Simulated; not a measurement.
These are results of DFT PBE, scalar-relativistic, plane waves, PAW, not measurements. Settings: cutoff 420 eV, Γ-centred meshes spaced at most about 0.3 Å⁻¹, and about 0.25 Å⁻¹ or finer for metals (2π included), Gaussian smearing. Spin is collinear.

Temperature and zero-point effects are left out.

Compare these two cells of SrMgAuC6N6, each relaxed at this level.

1. (parallel moments up to 0.5 μB)

```xyz
15
Lattice="0.0000 5.6990 5.6990 5.6990 0.0000 5.6990 5.6990 5.6990 0.0000" Properties=species:S:1:pos:R:3 pbc="T T T"
Sr    8.5485    8.5485    8.5485
Mg    0.0000    0.0000    0.0000
C     2.2419    5.6990    5.6990
C     5.6990    5.6990    9.1561
C     5.6990    2.2419    5.6990
C     9.1561    5.6990    5.6990
C     5.6990    5.6990    2.2419
C     5.6990    9.1561    5.6990
Au    5.6990    5.6990    5.6990
N     3.4127    5.6990    5.6990
N     5.6990    5.6990    7.9853
N     5.6990    3.4127    5.6990
N     7.9853    5.6990    5.6990
N     5.6990    5.6990    3.4127
N     5.6990    7.9853    5.6990
```

2. (parallel moments up to 0.5 μB)

```xyz
15
Lattice="0.0000 5.5986 5.5986 5.5986 0.0000 5.5986 5.5986 5.5986 0.0000" Properties=species:S:1:pos:R:3 pbc="T T T"
Sr    8.3979    8.3979    8.3979
Mg    5.5986    5.5986    5.5986
C     2.2988    5.5986    5.5986
C     5.5986    5.5986    8.8983
C     5.5986    2.2988    5.5986
C     8.8983    5.5986    5.5986
C     5.5986    5.5986    2.2988
C     5.5986    8.8983    5.5986
Au    0.0000    0.0000    0.0000
N     3.4681    5.5986    5.5986
N     5.5986    5.5986    7.7291
N     5.5986    3.4681    5.5986
N     7.7291    5.5986    5.5986
N     5.5986    5.5986    3.4681
N     5.5986    7.7291    5.5986
```

Question: Which arrangement of the elements on these sites is preferred, and by what margin?

Answer: Cell 2 is lower, by 149 meV/atom. The two share one framework of sites and differ in which element sits where. Cell 1 has space group F-43m (No. 216), 24.7 Å³/atom and no gap on its mesh; cell 2 has space group F-43m (No. 216), 23.4 Å³/atom and no gap. The shortest distance is 1.17 Å (C–N) in cell 1 and 1.17 Å (C–N) in cell 2. The denser one is the lower, and pressure would at first widen the difference. Even the lower one lies +0.37 eV/atom against the reference forms of the elements (uncorrected), so neither is stable at this level. In cell 1, Sr is surrounded by 12 N at 4.07 Å and 12 C at 4.08 Å (long against the sum of covalent radii); Mg is surrounded by 6 C at 2.24 Å; C has 1 N at 1.17 Å, 1 Mg at 2.24 Å, 4 C at 3.17 Å, 1 Au at 3.46 Å, 2 Sr at 4.08 Å and 8 N at 4.08–4.14 Å; around Au lie 6 N at 2.29 Å; around N lie 1 C at 1.17 Å, 1 Au at 2.29 Å, 4 N at 3.23 Å, 1 Mg at 3.41 Å, 2 Sr at 4.07 Å and 8 C at 4.08–4.14 Å. In cell 2, around Sr lie 12 C at 3.99 Å and 12 N at 4.01 Å (long against the sum of covalent radii); around Mg lie 6 N at 2.13 Å; around C lie 1 N at 1.17 Å, 1 Au at 2.30 Å, 4 C at 3.25 Å, 1 Mg at 3.30 Å, 4 N at 3.93 Å, 2 Sr at 3.99 Å and 4 N at 4.16 Å; Au has 6 C at 2.30 Å; N has 1 C at 1.17 Å, 1 Mg at 2.13 Å, 4 N at 3.01 Å, 1 Au at 3.47 Å, 4 C at 3.93 Å, 2 Sr at 4.01 Å and 4 C at 4.16 Å. Both come from invented guesses.

These runs have no spin–orbit coupling, which can matter for Au. The magnetic state reached may not be the lowest. Cells relaxed within their symmetry can be saddle points.
